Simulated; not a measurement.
Input

```yaml
crystal:
  lattice:
    - [0.0, 2.1787831197, 2.1787831197]
    - [2.1787831197, 0.0, 2.1787831197]
    - [2.1787831197, 2.1787831197, 0.0]
  atoms:
    - { symbol: Sc, position: [0.0, 0.0, 0.0] }
hamiltonian:
  xc: lda
  pseudopotentials:
    kind: paw
    paw:
      Sc: "pseudopotentials/Sc.paw"
basis:
  ecutwfc: 420
  fft_grid_basis: typed
kpoints:
  mp_grid: { grid: [20, 20, 20], shift: [0, 0, 0] }
magnetization:
  spin_polarized: false
scf:
  occupations: { method: fermi_dirac, width: 0.1 }
output:
  stress: true
  write_density: true
  write_potential: true
  elf: true
  volumetric_format: npy
```

Output

```
Warning: the record states the generating functional pbe (its physics header spells it `PBE`), which answers neither for hamiltonian.xc's functional nor for the lda family's — results may be inconsistent (PPs are generated against a specific XC)
Engine: dft, aarch64-unknown-linux-gnu
Pseudopotentials: kind: paw
Pseudopotential: Sc, paw, valence charge 11, recommended cutoff 420 eV (normal) 
Functional definition: SPW92
  exchange = slater_x
  correlation = pw_c
Crystal: 1 atoms, lattice volume = 20.686 Å³
Basis set: ecut = 420 eV, 411 PW (Γ)
Bands: 10, of which v1, the nominal top of the filled ones, is band 6 counted from 1 (5 counted from 0)
Symmetry: 48 space group operations
Space group: Fm-3m (ITA 225), of the structure as read, at distance tolerance 2.7e-5 Å
k-points: 256 of 8000
Non-local potential: Sc, projectors of the file, l = 0: 3, l = 1: 2, l = 2: 3, l = 3: 1
PAW form: soft (Blöchl's): semilocal exchange-correlation on the pseudo side does not see the compensation charge
PAW frozen core: Sc, regenerated for the run's functional, and the local potential with it (the file was generated under x = pbe(κ = 0.804, μ = 0.2195149727645171), c = pbe(β = 0.06672455060314922))
PAW one-centre angular grid: Sc, 590 points (default); XC on 64 Gauss nodes
Initial density: superposition of atomic densities (neutral atoms: chi_scale 0, normalization atom), corrected by the library's trained network
Initial wavefunctions: pseudopotential atomic-orbital guess
Functional: x = slater, c = lda
SCF iter   1: F=—  HF=-2088.973608 eV  |F-HF|=—  |Δ(HF+E_count)|=         —  Δρ=5.13e-3  dr2=2.54e-3  ethr=1.77e-3  ⟨swp⟩=4.2  Hψ=13318  notcnv=0
SCF iter   2: F=—  HF=-2088.973490 eV  |F-HF|=—  |Δ(HF+E_count)|=   1.18e-4  Δρ=2.46e-3  dr2=5.40e-4  ethr=2.31e-5  ⟨swp⟩=1.0  Hψ=4608  notcnv=0
SCF iter   3: F=—  HF=-2088.973603 eV  |F-HF|=—  |Δ(HF+E_count)|=   1.13e-4  Δρ=1.60e-4  dr2=2.10e-6  ethr=4.91e-6  ⟨swp⟩=1.0  Hψ=2560  notcnv=0
SCF iter   4: F=—  HF=-2088.973604 eV  |F-HF|=—  |Δ(HF+E_count)|=   9.82e-7  Δρ=1.35e-5  dr2=4.83e-8  ethr=1.91e-8  ⟨swp⟩=2.4  Hψ=4008  notcnv=0
iter 5 did not close the SCF: its close was put off for the readings that it lacked (scf_convergence_deferred on its scf_iter line)
SCF iter   5: F=-2088.973603 eV  HF=-2088.973603 eV  |F-HF|=1.63e-8  |Δ(HF+E_count)|=   9.57e-9  Δρ=9.77e-6  dr2=1.81e-8  ethr=4.39e-10  ⟨swp⟩=2.0  Hψ=4036  notcnv=0
SCF iter   6: F=-2088.973603 eV  HF=-2088.973603 eV  |F-HF|=1.34e-10  |Δ(HF+E_count)|=   7.47e-9  Δρ=1.15e-6  dr2=1.47e-10  ethr=1.65e-10  ⟨swp⟩=3.9  Hψ=11575  notcnv=0
SCF 1 converged in 6 iterations: F = -2088.973603 eV  dr2 = 1.47e-10
SCF converged after 6 iterations
Free energy (F): -2088.973603 eV
Harris-Foulkes:  -2088.973603 eV  (|F-HF|=1.34e-10)
Internal energy: -2088.924757 eV  (E = F + TS)
E sigma→0 (E₀):  -2088.949180 eV
Entropy (-TS):   -0.048846 eV (-48.846 meV/atom)
Fermi energy:    11.189916 eV
--- Per-component energies (eV) ---
  E_band       = -141.950650
  E_kinetic    = 263.294728
  E_local      = -773.470879  (includes V_loc(G=0)·N_el)
  E_nonlocal   = 88.206139
  E_hartree    = 263.776871
  E_xc         = -103.826185
  E_vxc        = -129.482127  (∫ρ·V_xc dr)
  E_paw        = -910.590102  (= ΣΔE_a)
  E_vpaw       = -118.051908  (= ΣTr[D̂ρ^β])
  E_aug_tail   = 0.000009  (compensation charges beyond the density's cutoff)
  E_ewald      = -916.620260
  E_core_change = 0.304923  (= ΣΔE_core)
  E_smearing   = -0.048846  (= −TS)
  E_closure    = 0.000000  (closes the sum)
  Σ components = -2088.973603   (vs F -2088.973603, Δ=0.00e0)
--- Stress (GPa, compression-positive) ---
        5.390271      -0.000000       0.000000
       -0.000000       5.390271       0.000000
        0.000000      -0.000000       5.390271
  P = ⅓ Tr σ = 5.3903 GPa (53.903 kbar)
--- Band table (eV; the first three rows and the last of 256) ---
  k-point 0: bands = ["-37.3115", "-15.8522", "-15.8522", "-15.8522", "5.7716", "12.9456", "12.9456", "12.9456", "14.6749", "14.6749"]
  k-point 1: bands = ["-37.3083", "-15.8709", "-15.8545", "-15.8545", "5.8467", "12.8860", "12.9757", "12.9757", "14.6516", "14.6516"]
  k-point 2: bands = ["-37.2992", "-15.9250", "-15.8611", "-15.8611", "6.0677", "12.7206", "13.0565", "13.0565", "14.5952", "14.5952"]
  k-point 255: bands = ["-37.1387", "-16.3214", "-16.3214", "-16.1178", "10.2996", "11.4621", "11.4621", "14.0965", "16.1356", "19.4618"]
```

Time and hardware: the run behind this needed 2.5 s of wall time on 2 threads (processor not recorded). The program was a development build.
